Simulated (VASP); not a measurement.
A run of VASP 6.6.1:

File INCAR:

```
ALGO = Normal
EDIFF = 1E-6
EDIFFG = -0.01
ENCUT = 520
GGA = PE
IBRION = 2
ISIF = 3
ISMEAR = 1
KPAR = 4
LASPH = T
LATTICE_CONSTRAINTS = .FALSE. .FALSE. .TRUE.
LCHARG = F
LREAL = F
LWAVE = F
NELM = 120
NSW = 90
PREC = Accurate
SIGMA = 0.1
```

File KPOINTS:

```
k-points
0
Gamma
  19 19 5
```

File POSCAR:

```
Re
1.0
    2.7757631600      0.0000000000      0.0000000000
   -1.3878815800      2.4038813900      0.0000000000
    0.0000000000      0.0000000000     17.9016609400
Re
8
Direct
    0.0000000000      0.0000000000      0.0000000000
    0.3333330000      0.6666670000      0.1250000000
    0.0000000000      0.0000000000      0.2500000000
    0.3333330000      0.6666670000      0.3750000000
    0.6666670000      0.3333330000      0.5000000000
    0.3333330000      0.6666670000      0.6250000000
    0.6666670000      0.3333330000      0.7500000000
    0.3333330000      0.6666670000      0.8750000000
```

Potentials or basis: VASP PAW PBE potentials, release 64 (Re).

Run with:

```console
$ cat potpaw_PBE.64/Re/POTCAR > POTCAR
$ mpirun -np 4 vasp_std > vasp.out
```

Hardware: 4 MPI ranks on Intel(R) Xeon(R) Platinum 8488C (Sapphire Rapids), on a shared host.

Problem. How long does it take, and how much memory?

Solution. Run time: 9.4 min on 4 MPI ranks on Intel(R) Xeon(R) Platinum 8488C (Sapphire Rapids), with other jobs on the host, peak memory 0.52 GiB a rank. Counts: scf iterations 78, k points 120, ion steps 1.
